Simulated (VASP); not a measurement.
# Sn3O (Fm-3m) in VASP: a series of runs

The runs below take Sn3O through single point, with PBE.

All numbers are computed with VASP 6.6.1; they aren't measurements. Logs are shortened: lines on timing, memory, paths and dates and some standing lists are left out, and cuts for length are marked.

## (1) The structure

It takes space group Fm-3m (No. 225, cubic). Conventional cell: a = 7.288 Å, b = 7.288 Å, c = 7.288 Å, α = 90.00°, β = 90.00°, γ = 90.00°. Sn (site symmetry m-3m) is surrounded by 8 Sn at 3.16 Å. Sn (site symmetry -43m) has 4 Sn at 3.16 Å and 4 O at 3.16 Å as nearest neighbours. Around O (site symmetry m-3m) lie 8 Sn at 3.16 Å.

The cell was built by a generator and needn't be a form met in nature.

## (2) Single point, PBE

The input, INCAR:

```
SYSTEM = Sn3O
ALGO = Fast ; EDIFF = 1E-7
ENCUT = 520 ; GGA = PE
ISIF = 2 ; ISMEAR = 0
LASPH = .TRUE. ; LCHARG = .FALSE.
LREAL = .FALSE. ; LWAVE = .FALSE.
NBANDS = 32 ; NELM = 100
PREC = Accurate ; SIGMA = 0.1
```

The input, KPOINTS:

```
k-points
0
G
  4 4 4
  0 0 0
```

The input, POSCAR:

```
Sn3O
1.0
    0.0000000000      3.6439372876      3.6439372876
    3.6439372876      0.0000000000      3.6439372876
    3.6439372876      3.6439372876      0.0000000000
Sn O
3 1
Direct
    0.5000000000      0.5000000000      0.5000000000
    0.2500000000      0.2500000000      0.2500000000
    0.7500000000      0.7500000000      0.7500000000
    0.0000000000      0.0000000000      0.0000000000
```

Potentials or basis: VASP PAW PBE potentials, release 64 (Sn_d, O).

Command:

```bash
cat potpaw_PBE.64/Sn_d/POTCAR potpaw_PBE.64/O/POTCAR > POTCAR
mpirun -np 1 vasp_std > vasp.out
```

OUTCAR:

```text
SYSTEM = Sn3O
   EDIFF = 1E-7
   ENCUT = 520
   GGA = PE
   ISIF = 2
   ISMEAR = 0
   LASPH = .TRUE.
   LREAL = .FALSE.
   NELM = 100
   PREC = Accurate

 ion  position               nearest neighbor table
   1  0.500  0.500  0.500-   2 3.16   2 3.16   2 3.16   2 3.16   3 3.16   3 3.16   3 3.16   3 3.16

   2  0.250  0.250  0.250-   1 3.16   1 3.16   1 3.16   1 3.16   3 3.64   3 3.64   3 3.64   3 3.64
                             3 3.64   3 3.64
   3  0.750  0.750  0.750-   1 3.16   1 3.16   1 3.16   1 3.16   2 3.64   2 3.64   2 3.64   2 3.64
                             2 3.64   2 3.64
   4  0.000  0.000  0.000-

  LATTYP: Found a face centered cubic cell.
 ALAT       =     7.2878745752

  Lattice vectors:

 A1 = (   0.0000000000,   3.6439372876,   3.6439372876)
 A2 = (   3.6439372876,   0.0000000000,   3.6439372876)
 A3 = (   3.6439372876,   3.6439372876,   0.0000000000)

Analysis of symmetry for initial positions (statically):
=====================================================================
 Subroutine PRICEL returns:
 Original cell was already a primitive cell.

 Routine SETGRP: Setting up the symmetry group for a
 face centered cubic supercell.

 Subroutine GETGRP returns: Found 48 space group operations
 (whereof 48 operations were pure point group operations)
 out of a pool of 48 trial point group operations.

The static configuration has the point symmetry O_h .

Analysis of symmetry for dynamics (positions and initial velocities):
=====================================================================
 Subroutine PRICEL returns:
 Original cell was already a primitive cell.

 Routine SETGRP: Setting up the symmetry group for a
 face centered cubic supercell.

 Subroutine GETGRP returns: Found 48 space group operations
 (whereof 48 operations were pure point group operations)
 out of a pool of 48 trial point group operations.

The dynamic configuration has the point symmetry O_h .

 Subroutine INISYM returns: Found 48 space group operations
 (whereof 48 operations are pure point group operations),
 and found     1 'primitive' translations

----------------------------------------------------------------------------------------

                                     Primitive cell

  volume of cell :      96.7704

  direct lattice vectors                    reciprocal lattice vectors
     0.000000000  3.643937288  3.643937288    -0.137214217  0.137214217  0.137214217
     3.643937288  0.000000000  3.643937288     0.137214217 -0.137214217  0.137214217
     3.643937288  3.643937288  0.000000000     0.137214217  0.137214217 -0.137214217

  length of vectors
     5.153305533  5.153305533  5.153305533     0.237661995  0.237661995  0.237661995

  position of ions in fractional coordinates (direct lattice)
     0.500000000  0.500000000  0.500000000
     0.250000000  0.250000000  0.250000000
     0.750000000  0.750000000  0.750000000
     0.000000000  0.000000000  0.000000000

  ion indices of the primitive-cell ions
   primitive index   ion index
                 1           1
                 2           2
                 3           3
                 4           4

----------------------------------------------------------------------------------------

 KPOINTS: k-points

Automatic generation of k-mesh.
 Grid dimensions read from file:
 generate k-points for:    4    4    4

 Generating k-lattice:

  Cartesian coordinates                     Fractional coordinates (reciprocal lattice)
    -0.034303554  0.034303554  0.034303554     0.250000000  0.000000000  0.000000000
     0.034303554 -0.034303554  0.034303554     0.000000000  0.250000000  0.000000000
     0.034303554  0.034303554 -0.034303554     0.000000000  0.000000000  0.250000000

  Length of vectors
     0.059415499  0.059415499  0.059415499

  Shift w.r.t. Gamma in fractional coordinates (k-lattice)
     0.000000000  0.000000000  0.000000000

 Subroutine IBZKPT returns following result:
 ===========================================

 Found      8 irreducible k-points:

 Following reciprocal coordinates:
            Coordinates               Weight
  0.000000  0.000000  0.000000      1.000000
  0.250000  0.000000  0.000000      8.000000
  0.500000  0.000000  0.000000      4.000000
  0.250000  0.250000  0.000000      6.000000
  0.500000  0.250000  0.000000     24.000000
 -0.250000  0.250000  0.000000     12.000000
  0.500000  0.500000  0.000000      3.000000
 -0.250000  0.500000  0.250000      6.000000
   k-points           NKPTS =      8   k-points in BZ     NKDIM =      8   number of bands    NBANDS=     32
   number of dos      NEDOS =    301   number of ions     NIONS =      4
   total plane-waves  NPLWV =  64000
   dimension x,y,z NGX =    40 NGY =   40 NGZ =   40
   dimension x,y,z NGXF=    80 NGYF=   80 NGZF=   80
   ions per type =               3   1
   NGX,Y,Z   is equivalent  to a cutoff of  12.90, 12.90, 12.90 a.u.
   NGXF,Y,Z  is equivalent  to a cutoff of  25.81, 25.81, 25.81 a.u.
 SYSTEM =  Sn3O
   PREC   = accura    normal or accurate (medium, high low for compatibility)
   ISTART =      0    job   : 0-new  1-cont  2-samecut
   ICHARG =      2    charge: 1-file 2-atom 10-const
   ISPIN  =      1    spin polarized calculation?
   LNONCOLLINEAR =      F non collinear calculations
   LSORBIT =      F    spin-orbit coupling
   LASPH  =      T    aspherical Exc in radial PAW
   ENCUT  =  520.0 eV  38.22 Ry    6.18 a.u.   9.58  9.58  9.58*2*pi/ulx,y,z
   NELM   =    100;   NELMIN=  2; NELMDL= -5     # of ELM steps
   EDIFF  = 0.1E-06   stopping-criterion for ELM
   LREAL  =      F    real-space projection
   EDIFFG = 0.1E-05   stopping-criterion for IOM
   NSW    =      0    number of steps for IOM
   IBRION =     -1    ionic relax: 0-MD 1-quasi-New 2-CG
   NFREE  =      0    steps in history (QN), initial steepest desc. (CG)
   ISIF   =      2    stress and relaxation
   ISYM   =      2    0-nonsym 1-usesym 2-fastsym
   POTIM  = 0.5000    time-step for ionic-motion
   TEBEG  =    0.0;   TEEND  =   0.0 temperature during run
   PSTRESS=    0.0 pullay stress
   NELECT =      48.0000    total number of electrons
   NUPDOWN=      -1.0000    fix difference up-down
   EMIN   =  10.00;   EMAX   =-10.00  energy-range for DOS
   EFERMI =   0.00;   METHOD = LEGACY
   ISMEAR =     0;   SIGMA  =   0.10  broadening in eV -4-tet -1-fermi 0-gaus
   EFERMI_NEDOS =   21; number of points for ismear=-14 and -15
   IALGO  =     68    algorithm
   IMIX   =      4    mixing-type and parameters
     AMIX     =   0.40;   BMIX     =  1.00
     AMIX_MAG =   1.60;   BMIX_MAG =  1.00
  volume/ion in A,a.u.               =      24.19       163.26
  Fermi-wavevector in a.u.,A,eV,Ry     =   1.295909  2.448912 22.849338  1.679379
  Thomas-Fermi vector in A             =   2.427398
   LORBIT       =      0    0 simple, 1 ext, 2 COOP (PROOUT), +10 PAW based schemes
   GGA     = PE    functional components
   LHFCALC =     F    Hartree Fock is set to
   AEXX    =    0.0000 exact exchange contribution
   IVDW    =     0    specifies the selected vdW correction
   LEPSILON=     F    determine dielectric tensor
   LRPA    =     F    only Hartree local field effects (RPA)
 non-spin polarized calculation
 RMM-DIIS sequential band-by-band and
 Gauss-broadening in eV      SIGMA  =   0.10
  energy-cutoff  :      520.00
  volume of cell :       96.77
 maximum number of plane-waves:      2637
 NGX is ok and might be reduce to    40
   NGX = 19   NGY = 19   NGZ = 19

 number of electron      47.9999972 magnetization

 Free energy of the ion-electron system (eV)
  ---------------------------------------------------
  ext. energy  EPLUGINS =         0.00000000
  ---------------------------------------------------
  free energy    TOTEN  =       -15.94579187 eV

  energy without entropy =      -15.93713528  energy(sigma->0) =      -15.94146358

 E-fermi :   6.4433     XC(G=0): -10.0557

 val. band max:        6.3002155754   @ k =  -0.2500   0.2500   0.0000
 cond. band min:       6.5062244874   @ k =  -0.2500   0.2500   0.0000
 fundamental gap:      0.2060089120
 Fermi energy:         6.4433017285

 k-point     1 :       0.0000    0.0000    0.0000
  band No.  band energies     occupation
      1     -15.3926      2.00000
      2     -15.3926      2.00000
      3     -15.3422      2.00000
      4     -15.3422      2.00000
      5     -15.3422      2.00000
      6     -15.3393      2.00000
[... 24 lines left out ...]
     31      11.6671      0.00000
     32      11.7934      0.00000

 k-point     2 :       0.2500    0.0000    0.0000
  band No.  band energies     occupation
      1     -15.3718      2.00000
      2     -15.3718      2.00000
      3     -15.3635      2.00000
      4     -15.3625      2.00000
      5     -15.3625      2.00000
      6     -15.3248      2.00000
[... 24 lines left out ...]
     31      11.0035      0.00000
     32      13.8884      0.00000

 k-point     3 :       0.5000    0.0000    0.0000
  band No.  band energies     occupation
      1     -15.3741      2.00000
      2     -15.3741      2.00000
      3     -15.3514      2.00000
      4     -15.3300      2.00000
      5     -15.3300      2.00000
      6     -15.3226      2.00000
[... 24 lines left out ...]
     31      12.5502      0.00000
     32      14.7358      0.00000

 k-point     4 :       0.2500    0.2500    0.0000
  band No.  band energies     occupation
      1     -15.3816      2.00000
      2     -15.3735      2.00000
      3     -15.3735      2.00000
      4     -15.3569      2.00000
      5     -15.3430      2.00000
      6     -15.3306      2.00000
[... 24 lines left out ...]
     31      11.7232      0.00000
     32      12.3750      0.00000

 k-point     5 :       0.5000    0.2500    0.0000
  band No.  band energies     occupation
      1     -15.3794      2.00000
      2     -15.3709      2.00000
      3     -15.3560      2.00000
      4     -15.3532      2.00000
      5     -15.3426      2.00000
      6     -15.3274      2.00000
[... 24 lines left out ...]
     31      11.9489      0.00000
     32      14.4013      0.00000

 k-point     6 :      -0.2500    0.2500    0.0000
  band No.  band energies     occupation
      1     -15.3770      2.00000
      2     -15.3666      2.00000
      3     -15.3595      2.00000
      4     -15.3552      2.00000
      5     -15.3349      2.00000
      6     -15.3264      2.00000
[... 24 lines left out ...]
     31      12.6211      0.00000
     32      14.3506      0.00000

 k-point     7 :       0.5000    0.5000    0.0000
  band No.  band energies     occupation
      1     -15.3805      2.00000
      2     -15.3805      2.00000
      3     -15.3698      2.00000
      4     -15.3568      2.00000
      5     -15.3515      2.00000
      6     -15.3172      2.00000
[... 24 lines left out ...]
     31      11.9793      0.00000
     32      13.8236      0.00000

 k-point     8 :      -0.2500    0.5000    0.2500
  band No.  band energies     occupation
      1     -15.3739      2.00000
      2     -15.3682      2.00000
      3     -15.3682      2.00000
      4     -15.3393      2.00000
      5     -15.3393      2.00000
      6     -15.3384      2.00000
[... 24 lines left out ...]
     31      11.6575      0.00000
     32      15.0026      0.00000

------------------------ aborting loop because EDIFF is reached ----------------------------------------

  FORCE on cell =-STRESS in cart. coord.  units (eV):
  Direction    XX          YY          ZZ          XY          YZ          ZX
  --------------------------------------------------------------------------------------
  -------------------------------------------------------------------------------------
  Total       -3.4805713     -3.4805713     -3.4805713      0.0000000      0.0000000      0.0000000
  in kB      -57.6259956    -57.6259956    -57.6259956      0.0000000      0.0000000      0.0000000
  external PRESSURE =     -57.6259956 kB  Pullay stress =       0.0000000 kB

 VOLUME and BASIS-vectors are now :
 -----------------------------------------------------------------------------
  energy-cutoff  :      520.00
  volume of cell :       96.77
      direct lattice vectors                 reciprocal lattice vectors
     0.000000000  3.643937288  3.643937288    -0.137214217  0.137214217  0.137214217
     3.643937288  0.000000000  3.643937288     0.137214217 -0.137214217  0.137214217
     3.643937288  3.643937288  0.000000000     0.137214217  0.137214217 -0.137214217

 POSITION                                       TOTAL-FORCE (eV/Angst)
 -----------------------------------------------------------------------------------
      3.64394      3.64394      3.64394         0.000000      0.000000      0.000000
      1.82197      1.82197      1.82197         0.000000      0.000000     -0.000000
      5.46591      5.46591      5.46591        -0.000000     -0.000000      0.000000
      0.00000      0.00000      0.00000         0.000000      0.000000      0.000000
 -----------------------------------------------------------------------------------
    total drift:                               -0.000000     -0.000000      0.000000

  FREE ENERGIE OF THE ION-ELECTRON SYSTEM (eV)
  ---------------------------------------------------
  free  energy   TOTEN  =       -15.9457918673 eV

  energy  without entropy=      -15.9371352829  energy(sigma->0) =      -15.94146358
```

Run time: 20 s. Hardware: 1 thread of Intel Xeon 6975P-C (Granite Rapids), shared host; peak memory 0.23 GiB.

Results:

| Quantity | Value |
| --- | --- |
| Free energy | -15.9458 eV |
| Pressure | -5.8 GPa |
| Band gap on the k mesh | none (metal or under the smearing width) |

Caveat: the k mesh is coarse (spacing up to 0.37 Å⁻¹), so the values aren't converged.

## (3) Single point, PBE

This run uses another cell than the first one, of 21.41 Å³/atom, 0.885 times its volume.

The input, INCAR:

```
SYSTEM = Sn3O
PREC = Accurate
ENCUT = 520
EDIFF = 1E-6
ISMEAR = 0
SIGMA = 0.1
LREAL = .FALSE.
LASPH = .TRUE.
NELM = 100
ALGO = Fast
ISIF = 2
LWAVE = .FALSE.
LCHARG = .FALSE.
GGA = PE
NBANDS = 32
```

The input, KPOINTS:

```
regular mesh
0
G
  10 10 10
  0 0 0
```

The input, POSCAR:

```
Sn3O
1.0
    0.0000000000      3.4983170453      3.4983170453
    3.4983170453      0.0000000000      3.4983170453
    3.4983170453      3.4983170453      0.0000000000
Sn O
3 1
Direct
    0.5000000000      0.5000000000      0.5000000000
    0.2500000000      0.2500000000      0.2500000000
    0.7500000000      0.7500000000      0.7500000000
    0.0000000000      0.0000000000      0.0000000000
```

Potentials or basis: VASP PAW PBE potentials, release 64 (Sn_d, O).

Command:

```bash
cat potpaw_PBE.64/Sn_d/POTCAR potpaw_PBE.64/O/POTCAR > POTCAR
mpirun -np 1 vasp_std > vasp.out
```

It took 72 s on 1 thread of Intel Xeon 6975P-C (Granite Rapids), shared host; peak memory 0.29 GiB.

The run converged. Its results:

```
Free energy            : -16.1163 eV
Pressure               : -0.1 GPa
Band gap on the k mesh : none (metal or under the smearing width)
```

Levels at points of the mesh, in eV from the Fermi level:
| k point | band 20 | band 21 | band 22 | band 23 | band 24 | band 25 | band 26 | band 27 | band 28 | band 29 |
| --- | --- | --- | --- | --- | --- | --- | --- | --- | --- | --- |
| (0.00, 0.00, 0.00) | -1.89 | -1.89 | -1.64 | -0.76 | -0.76 | -0.76 | -0.33 | -0.33 | -0.33 | 5.72 |
| (0.50, 0.00, 0.00) | -2.30 | -2.30 | -2.01 | -2.01 | -0.69 | 0.95 | 1.80 | 1.80 | 5.02 | 5.18 |
| (0.50, 0.50, 0.00) | -4.27 | -4.27 | -0.55 | -0.11 | -0.11 | 0.94 | 4.20 | 4.20 | 4.76 | 5.68 |
